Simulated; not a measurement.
Suppose RbEr3 takes space group P-6m2 (No. 187), with Rb on 1a; Er on 1b and 2i. The cell of RbEr3 is invented: species swapped into a database cell of Co3Ni, with Er on the Co sites and Rb on the Ni sites.

All numbers below come from an electronic-structure code, DFT PBE, scalar-relativistic, plane waves, PAW, and for the lanthanide a 4f-in-core norm-conserving potential. Cutoff 770 eV, Γ-centred mesh, Gaussian smearing, no spin polarisation.

The zero of energy is the elements' standard structures at the same level; no fitted shifts are applied.

Task: Which cell and coordinates does it relax to?

Result:

Space group P-6m2 (No. 187). a = 3.617 Å, b = 3.617 Å, c = 12.915 Å, α = 90.00°, β = 90.00°, γ = 120.00°
```
atom  site  symmetry       x       y       z
  Rb    1a      -6m2  0.0000  0.0000  0.0000
  Er    1b      -6m2  0.0000  0.0000  0.5000
  Er    2i       3m. 0.6667  0.3333  0.2907
```

Rb is surrounded by 6 Rb at 3.62 Å and 6 Er at 4.30 Å; Er on a site of symmetry -6m2 has 12 Er at 3.42–3.62 Å; Er on a site of symmetry 3m has 9 Er at 3.42–3.62 Å and 3 Rb at 4.30 Å. Another local minimum with the same sites may exist.

Task: And its energy and gap?

Result: The energy over the elements is +0.29 eV/atom and the gap on the 12×12×4 mesh of the 4-atom cell is 0 eV (a metal). A positive value: parting into the elements would lower its energy.

The last run used Gaussian smearing of 0.10 eV. A later test with randomly moved atoms came back to the same energy, though modes that don't fit the test's cell weren't probed.

The lanthanide is trivalent by construction, without f bands, f moments or other valences. The reference runs of the other elements, and any phases without the lanthanide, used 420 eV, which shifts energies against them by under 10 meV/atom. The lanthanide's reference is the lowest of its hcp, dhcp and fcc cells.

Of two of the runs behind this (PBE cell relaxation; inputs of 4 atoms), the shorter took 50 s of wall time and the longer 3.2 min, on one thread of Arm Neoverse V1. Launch command: `dft run input.yaml --threads 1 --pin off --max-ram 2816MiB --backend cpu --events-out ev --progress --plain --runs-dir out`. The hosts were shared, so the times are rough. The program was a development build.
